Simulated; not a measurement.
Theory: DFT PBE, scalar-relativistic, plane waves, PAW. Settings: cutoff 420 eV, Γ-centred meshes spaced at most about 0.3 Å⁻¹, and about 0.25 Å⁻¹ or finer for metals (2π included), Gaussian smearing. No spin polarisation.

Each guess is relaxed in cell and atoms at zero pressure, on a coarse mesh first where it starts far from rest and then on a converged one. The steps can't lower the symmetry of the start, but it can rise. Energies are static (0 K, no zero-point motion).

Two unrelaxed guesses for Zn₂SbO₃:

A.

```
Zn Sb O
1.0
     4.98771    0.00000    0.00000
    -2.49386    4.31949    0.00000
     0.00000    0.00000    3.89045
Zn Sb O
2 1 3
Direct
  0.33333 0.66667 0.00000
  0.66667 0.33333 0.00000
  0.00000 0.00000 0.00000
  0.50000 0.00000 0.00000
  0.00000 0.50000 0.00000
  0.50000 0.50000 0.00000
```

B.

```
Zn Sb O
1.0
     3.32299    0.00000    0.00000
     0.00000    3.32299    0.00000
     0.00000    0.00000    7.28277
Zn Sb O
2 1 3
Direct
  0.00000 0.50000 0.73400
  0.50000 0.00000 0.26600
  0.00000 0.00000 0.00000
  0.50000 0.50000 0.00000
  0.00000 0.50000 0.38200
  0.50000 0.00000 0.61800
```

**Question.** Do they relax into the same structure? If not, which is lower?

**Answer.** No. B ends lower, by 0.32 eV/atom. A: P6/mmm at 14.0 Å³/atom → P6/mmm at 18.2 Å³/atom; B: P-4m2 at 13.4 Å³/atom → P-4m2 at 14.4 Å³/atom. Counting O atoms around Sb and Zn (those within 1.25 times the shortest such distance or 1.15 times the sum of covalent radii, 1.27 where that leaves under three; the shortest distance is added where it exceeds 1.18 times the sum of covalent radii), the end of A has Zn 3, Sb 6 from 3.1 Å and the end of B has Zn 5, Sb 4. End of A. Conventional cell: a = 6.253 Å, c = 3.231 Å. Zn is surrounded by 3 O at 1.81 Å, 2 Zn at 3.23 Å, 3 Sb at 3.61 Å and 3 Zn at 3.61 Å; Sb is surrounded by 6 O at 3.13 Å, 2 Sb at 3.23 Å and 6 Zn at 3.61 Å; O has 2 Zn at 1.81 Å, 2 Sb at 3.13 Å and 6 O at 3.13–3.23 Å. End of B. Conventional cell: a = 3.151 Å, c = 8.680 Å. Zn has 1 O at 2.08 Å and 4 O at 2.23 Å; around Sb lie 4 O at 2.23 Å; around O on a site of symmetry -4m2 lie 4 Sb at 2.23 Å; 1 more site not described.

Ends held by symmetry can be saddle points. No dispersion correction is applied, so the spacing and binding between layers, chains or molecules are poorly described (P-4m2), and this can change margins and order among such cells. Spin–orbit coupling, which can matter for Sb, is left out. In P-4m2, P6/mmm an odd number of electrons in the primitive cell allows no gap without spin; a larger cell or a magnetic state could open one.
